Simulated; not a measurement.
Input deck for the program, then the block of the output on the nuclei.

The cell is an entry of the Crystallography Open Database (COD), relaxed with PBE at fixed cell and then changed (volume scaled by 0.94, ions relaxed).

```yaml
crystal:
  lattice:
    - [4.6750741781, 2.6991553352, 3.6603900248]
    - [-4.6750741781, 2.6991553352, 3.6603900248]
    - [0.0, -5.3983106704, 3.6603900248]
  atoms:
    - { symbol: Mo, position: [0.2232559644, 0.4139637833, 0.5460400171] }
    - { symbol: Mo, position: [0.5460400171, 0.2232559644, 0.4139637833] }
    - { symbol: Mo, position: [0.4139637833, 0.5460400171, 0.2232559644] }
    - { symbol: Mo, position: [0.7767440356, 0.5860362167, 0.4539599829] }
    - { symbol: Mo, position: [0.4539599829, 0.7767440356, 0.5860362167] }
    - { symbol: Mo, position: [0.5860362167, 0.4539599829, 0.7767440356] }
    - { symbol: Se, position: [0.379542308, 0.1271124011, 0.7475322151] }
    - { symbol: Se, position: [0.7475322151, 0.379542308, 0.1271124011] }
    - { symbol: Se, position: [0.1271124011, 0.7475322151, 0.379542308] }
    - { symbol: Se, position: [0.620457692, 0.8728875989, 0.2524677849] }
    - { symbol: Se, position: [0.2524677849, 0.620457692, 0.8728875989] }
    - { symbol: Se, position: [0.8728875989, 0.2524677849, 0.620457692] }
    - { symbol: Se, position: [0.2137882947, 0.2137882947, 0.2137882947] }
    - { symbol: Se, position: [0.7862117053, 0.7862117053, 0.7862117053] }
kpoints:
  mp_grid: { grid: [6, 6, 6] }
scf:
  occupations: { method: fermi_dirac, width: 0.05 }
hamiltonian:
  xc: pbe
  pseudopotentials: { kind: paw }
output:
  forces: true
  stress: true
  populations: true
  efg: { quadrupole_moments_barn: { Mo: -0.022 }, contact_densities: true }
relax:
  f_tol: 0.02
  max_steps: 60
```

```sh
dft run input.yaml --threads 4 --pin off --max-ram 8192MiB --backend cpu --events-out ev --progress --plain --runs-dir out
```

The run relaxes the ions first, and the block belongs to the relaxed positions.

Of the output, the block on the nuclei alone is shown; the set-up, the SCF iterations, energies, forces and stress are cut. One atom of each set with nearly equal values is shown.

```
--- PAW observables at the nuclei: V_zz in 10²¹ V/m², potentials from the cell's mean, atoms counted from 1 ---
  atom   1  Mo V_zz =    +4.301145   η = 0.6489   by run symmetry: allowed   C_q = -2.2880 MHz
            electrostatic potential = -6353.996734 V   contact ρ = 595254.562150 e/Å³
  atom   7  Se V_zz =    -9.027155   η = 0.7558   by run symmetry: allowed
            electrostatic potential = -4714.760092 V   contact ρ = 262883.542335 e/Å³
  atom  13  Se V_zz =    -2.281632   η = 0.0000   by run symmetry: allowed
            electrostatic potential = -4715.235100 V   contact ρ = 262887.996414 e/Å³
```

The relaxation (4 steps) took 70 s of wall time (4.5 min of CPU time) and 1.9 GiB at its peak, on 4 threads of Intel Xeon Platinum 8259CL CPU @ 2.50GHz (Skylake/Cascade Lake) (x86_64; 16 cores open to the job, memory cap 8.0 GiB, no GPU), a shared host with a load of 0.4 a core.

The run finds no gap above 0.1 eV (a metal, or nearly one), so the gradients can move by 10 % or more with the k-mesh. Without spin–orbit coupling (the program notes it for Mo) the gradients can shift by some per cent, and by up to a factor of two, as the program warns. At this changed cell the PBE pressure is 6 GPa.
